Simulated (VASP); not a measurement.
Write the native input for VASP 6.6.1 that does the following.

| Property | Result |
| --- | --- |
| Task | single point |
| Functional | LDA |
| Potentials or basis | VASP PAW LDA potentials, release 64 (Mo_sv, P) |
| Cutoff | 520 eV |
| k mesh | 13 × 13 × 13 |
| Occupations | fermi-dirac, width 0.05 eV |
| Spin | no spin polarisation |
| Dipole correction | no |
| Further INCAR settings | ALGO = Fast; EDIFF = 1e-06; NBANDS = 16 |

The structure of MoP lies in POSCAR:

```
MoP
1.0
    0.0000000000      2.4374635965      2.4374635965
    2.4374635965      0.0000000000      2.4374635965
    2.4374635965      2.4374635965      0.0000000000
Mo P
1 1
Direct
    0.0000000000      0.0000000000      0.0000000000
    0.5000000000      0.5000000000      0.5000000000
```

Measurements of this composition are mostly on another form, of space group No. 187.

The input as run:

INCAR

```
PREC = Accurate
ENCUT = 520
EDIFF = 1E-6
ISMEAR = -1
SIGMA = 0.05
LREAL = False
LASPH = True
NELM = 100
ALGO = Fast
ISIF = 2
LWAVE = False
LCHARG = False
GGA = CA
NBANDS = 16
```

KPOINTS

```
regular mesh
0
Gamma
  13 13 13
```

Potentials or basis: VASP PAW LDA potentials, release 64 (Mo_sv, P).

Launch:

```bash
$ cat potpaw_LDA.64/Mo_sv/POTCAR potpaw_LDA.64/P/POTCAR > POTCAR
$ mpirun -np 1 vasp_std > vasp.out
```

Results of the run:

| Property | Result |
| --- | --- |
| Pressure | 0.5 GPa |
| Band gap on the k mesh | none (metal or under the smearing width) |

Wall time 57 s on 1 thread of Intel(R) Xeon(R) Platinum 8488C (Sapphire Rapids), on a shared host, peak memory 0.16 GiB.
